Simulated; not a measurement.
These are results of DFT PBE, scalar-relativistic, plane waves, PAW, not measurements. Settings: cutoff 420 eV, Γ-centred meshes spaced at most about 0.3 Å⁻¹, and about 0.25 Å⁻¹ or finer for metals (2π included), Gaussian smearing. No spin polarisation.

Each guess is relaxed in cell and atoms at zero pressure, on a coarse mesh first where it starts far from rest and then on a converged one. The steps can't lower the symmetry of the start, but it can rise. Energies are static (0 K, no zero-point motion).

Two unrelaxed guesses for HfAl2N3:

A.

```cif
data_structure
_symmetry_space_group_name_H-M 'P-3m1'
_symmetry_Int_Tables_number 164
_cell_length_a 3.3142
_cell_length_b 3.3142
_cell_length_c 17.1850
_cell_angle_alpha 90.000
_cell_angle_beta 90.000
_cell_angle_gamma 120.000
_cell_volume 163.47
loop_
_atom_site_label
_atom_site_type_symbol
_atom_site_symmetry_multiplicity
_atom_site_Wyckoff_symbol
_atom_site_fract_x
_atom_site_fract_y
_atom_site_fract_z
_atom_site_occupancy
Hf1 Hf 2 d 0.66667 0.33333 0.91667 1
Al1 Al 2 d 0.66667 0.33333 0.25000 1
Al2 Al 2 d 0.66667 0.33333 0.58333 1
N1 N 2 c 0.00000 0.00000 0.66667 1
N2 N 1 a 0.00000 0.00000 0.00000 1
N3 N 2 c 0.00000 0.00000 0.83333 1
N4 N 1 b 0.00000 0.00000 0.50000 1
```

B.

```cif
data_structure
_symmetry_space_group_name_H-M 'I4/mmm'
_symmetry_Int_Tables_number 139
_cell_length_a 3.3775
_cell_length_b 3.3775
_cell_length_c 14.3296
_cell_angle_alpha 90.000
_cell_angle_beta 90.000
_cell_angle_gamma 90.000
_cell_volume 163.46
loop_
_atom_site_label
_atom_site_type_symbol
_atom_site_symmetry_multiplicity
_atom_site_Wyckoff_symbol
_atom_site_fract_x
_atom_site_fract_y
_atom_site_fract_z
_atom_site_occupancy
Hf1 Hf 2 b 0.50000 0.50000 0.00000 1
Al1 Al 4 e 0.50000 0.50000 0.33333 1
N1 N 2 a 0.00000 0.00000 0.00000 1
N2 N 4 e 0.50000 0.50000 0.16667 1
```

**Question.** Where do they end, and which end is lower?

**Answer.** B ends lower, by 209 meV/atom. A: P-3m1 at 13.6 Å³/atom → P-3m1 at 10.1 Å³/atom; B: I4/mmm at 13.6 Å³/atom → I4/mmm at 9.9 Å³/atom. Counting N atoms around Al and Hf (those within 1.25 times the shortest such distance or 1.15 times the sum of covalent radii; a plus sign parts nearer from farther groups), the end of A has Hf 6, Al 6 and the end of B has Hf 6, Al 1+5. End of A. Conventional cell: a = 2.972 Å, c = 15.788 Å. Around Hf lie 6 N at 2.20–2.25 Å, 6 Hf at 2.97 Å and 3 Al at 3.21 Å; around Al on its first site lie 6 N at 2.12–2.13 Å, 9 Al at 2.97–3.07 Å and 3 Hf at 3.21 Å; N on a site of symmetry 3m is surrounded by 6 Al at 2.13–2.14 Å and 2 N at 2.51–2.55 Å; 4 more sites not described. End of B. Conventional cell: a = 3.050 Å, c = 12.828 Å. Hf has 6 N at 2.16–2.25 Å, 4 Hf at 3.05 Å and 8 Al at 3.08 Å; around Al lie 1 N at 1.96 Å, 5 N at 2.16–2.20 Å, 8 Al at 2.94–3.05 Å and 4 Hf at 3.08 Å; N on a site of symmetry 4mm is surrounded by 1 Al at 1.96 Å, 4 Al at 2.16 Å and 1 Hf at 2.25 Å; 1 more site not described.

Ends held by symmetry can be saddle points. Neither end is the lowest form computed: that has Hf and Al ordered on rock salt sites, space group P-3m1 (No. 164) and lies 111 meV/atom below the better end. Spin–orbit coupling, which can matter for Hf, is left out. A magnetic state wasn't ruled out in cells without spin, among them I4/mmm. Some candidate types were left out of the draw beforehand, so a known form may be missing.
